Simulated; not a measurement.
# RbScS2, single run

input.yaml:

```yaml
crystal:
  lattice:
    - [5.848278, 3.369747, 0.016418]
    - [-1.951659, 3.373615, 0.001164]
    - [1.964465, 1.134586, 7.667626]
  atoms:
    - { symbol: Rb, position: [0.002758, 0.992884, 0.99703] }
    - { symbol: Rb, position: [0.49476, 0.522198, 0.995046] }
    - { symbol: Sc, position: [0.011692, 0.512084, 0.52386] }
    - { symbol: Sc, position: [0.490471, 0.998944, 0.486014] }
    - { symbol: S, position: [0.278605, 0.552358, 0.6742] }
    - { symbol: S, position: [0.766721, 0.048162, 0.679955] }
    - { symbol: S, position: [0.2469, 0.014959, 0.319279] }
    - { symbol: S, position: [0.741974, 0.471635, 0.311252] }
kpoints:
  mp_grid: { grid: [3, 5, 3], shift: [0.0, 0.0, 0.5] }
magnetization:
  spin_polarized: true
scf:
  occupations: { method: fermi_dirac, width: 0.0383 }
  max_iter: 80
hamiltonian:
  pseudopotentials: { kind: paw }
  xc: r2scan
basis:
  ecutwfc: 500
  ENCUT: 60
total_charge: 1.0
output:
  forces: true
  stress: true
  eigenvalues: true
```

Run with:

```bash
dft run input.yaml --threads 1 --pin off --max-ram 2560MiB --backend cpu --events-out ev --progress --plain --runs-dir out
```

Origin of the cell: a strained cell with displaced atoms, so it need not be a known compound.

Output:

```
Error: YAML parse error: error: line 27 column 3: unknown field `ENCUT`, expected one of ecutwfc, ecutrho_ratio, smooth_cutoff_half_width, xc_grid, low_memory, fft_grid_basis, precision, gaussian, splines
  --> <input>:27:3
   |
25 | basis:
26 |   ecutwfc: 500
27 |   ENCUT: 60
   |   ^ unknown field `ENCUT`, expected one of ecutwfc, ecutrho_ratio, smooth_cutoff_half_width, xc_grid, low_memory, fft_grid_basis, precision, gaussian, splines
28 | total_charge: 1.0
29 | output:
   |
```

What went wrong?

It holds a keyword of another program: `basis.ENCUT` typed as 60. The program refused the input.

Cost: the run behind this (8 atoms in its input) lasted 0.02 s of wall time on one thread (processor not recorded). The program was a development build.
